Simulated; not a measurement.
TiIN single point

input.yaml

```yaml
crystal:
  lattice:
    - [4.064336, 0.0, 0.0]
    - [0.006387, 3.593404, 0.0]
    - [0.0, 0.0, 31.37596226]
  atoms:
    - { symbol: "N", position: [0.048262, 0.987466, 0.34478206] }
    - { symbol: "N", position: [0.072835, 0.016522, 0.63890514] }
    - { symbol: "N", position: [0.511028, 0.518299, 0.3618969] }
    - { symbol: "N", position: [0.563226, 0.492608, 0.65348945] }
    - { symbol: Ti, position: [0.007151, 0.512653, 0.37881434] }
    - { symbol: Ti, position: [0.060923, 0.488634, 0.66787968] }
    - { symbol: Ti, position: [0.51538, 0.98376, 0.33349465] }
    - { symbol: Ti, position: [0.545646, 0.02388, 0.62378834] }
    - { symbol: I, position: [0.048538, 0.043375, 0.44754823] }
    - { symbol: I, position: [0.074933, 0.000454, 0.73357296] }
    - { symbol: I, position: [0.495425, 0.501238, 0.26642704] }
    - { symbol: I, position: [0.559459, 0.499804, 0.55451783] }
kpoints:
  mp_grid: { grid: [5, 5, 1], shift: [0.0, 0.0, 0.0] }
magnetization:
  spin_polarized: false
scf:
  occupations: { method: fermi_dirac }
  lower_state_search: "off"
  max_iter: 200
hamiltonian:
  pseudopotentials: { kind: paw }
  xc: pbe
basis:
  ecutwfc: 420
  fft_grid_basis: typed
efield:
  axis: 3
  dipole_correction: true
  amplitude: -0.199
output:
  forces: true
  stress: true
  eigenvalues: true
  populations: true
  elf: true
  write_potential: true
  volumetric_format: npy
  dos:
    e_range: [-12, 8]
    de: 0.05
    projected: { site_lists: { I: [I], "N": ["N"], Ti: [Ti] } }
    method: { smearing: { sigma: 0.1, scheme: gaussian } }
  write_potential_components: true
checkpoint:
  read: saved_state
```

The saved state is an earlier solution for the same cell, perhaps on another mesh. 

Excerpt of what it printed:

```
Pseudopotentials: kind: paw
Pseudopotential: N, paw, valence charge 5, recommended cutoff 420 eV (normal), N.paw
Pseudopotential: Ti, paw, valence charge 12, recommended cutoff 420 eV (normal), Ti.paw
Pseudopotential: I, paw, valence charge 17, recommended cutoff 420 eV (normal), I.paw
Functional definition: PBE
  exchange = pbe_x(kappa = kappa, mu = beta*pi^2/3)
  correlation = pbe_c(beta = beta)
Crystal: 12 atoms, lattice volume = 458.240 Å³
Basis set: ecut = 420 eV, 8869 PW (Γ), exchange–correlation on 60×50×432 points (8 copies of the dense FFT grid, shifted against one another)
Bands: 82, of which v1, the nominal top of the filled ones, is band 68 counted from 1 (67 counted from 0)
Symmetry: 1 space group operations
Space group: P1 (ITA 1), of the structure as read, at distance tolerance 7.7e-5 Å
k-points: 13 of 25 (time reversal used)
Initial density: read from a saved state, or passed on in memory by an earlier SCF of this step, an earlier step, the calling program or the single point that the run made first
Functional: x = pbe(κ = 0.804, μ = 0.2195), c = pbe(β = 0.0667)
Free energy (F): -41599.4474 eV
Harris-Foulkes:  -41599.4474 eV  (|F-HF|=2.19e-7)
Internal energy: -41599.4272 eV  (E = F + TS)
E sigma→0 (E₀):  -41599.4373 eV
Entropy (-TS):   -0.0202 eV (-1.679 meV/atom)
Fermi energy:    2.2252 eV
Dipole field:    D = -0.0927 V/Å  (p = -0.2346 e·Å, saw-weighted, corrected)
Work function:   not extracted (applied field tilts the vacuum); planar V_es + V_field profile in the machine report
Levels:          The Fermi level and band energies are counted from a zero that moves with the ramp; work functions are not
--- Per-component energies (eV) ---
  E_band       = -3098.9418
  E_kinetic    = 2362.2865
  E_local      = -136049.1381  (includes V_loc(G=0)·N_el)
  E_nonlocal   = -159.8051
  E_hartree    = 67236.6028
  E_xc         = -1144.6208
  E_vxc        = -1310.4132  (∫ρ·V_xc dr)
  E_paw        = -23956.9798  (= ΣΔE_a)
  E_vpaw       = -2414.7816  (= ΣTr[D̂ρ^β])
  E_aug_tail   = 0.0008  (compensation charges beyond the density's cutoff)
  E_efield     = -0.0358  (sawtooth field / dipole correction)
  E_vefield    = -0.2859  (∫n·V_field dr)
  E_ewald      = 50112.2623
  E_smearing   = -0.0202  (= −TS)
--- Stress (GPa, compression-positive) ---
       -2.6046      -0.2447       0.0870
       -0.2447      -0.1580      -0.2660
        0.0870      -0.2660       2.2002
  P = ⅓ Tr σ = -0.1874 GPa (-1.874 kbar)
--- Löwdin populations: 12 sites ---
  site symbol       q [e]
     0      N      5.7437
     1      N      5.7397
     2      N      5.7479
     3      N      5.7530
     4     Ti     10.9965
     5     Ti     11.0388
     6     Ti     11.0504
     7     Ti     11.0183
     8      I     17.1412
     9      I     17.1244
    10      I     17.0942
    11      I     17.1507
  spilling = 0.0029 (of n_electrons = 136.0000)
```

Origin: a slab in vacuum, so it need not be a known compound. Caveats: the exchange-correlation potential is rough where the density is thin; the k mesh is coarse if the cell is a metal; atoms or cell far from equilibrium; stress is the mean over slab and vacuum.

Cost: the run behind this (12 atoms in its input) took 1.7 min of wall time on 2 threads (processor not recorded). The program was a development build.
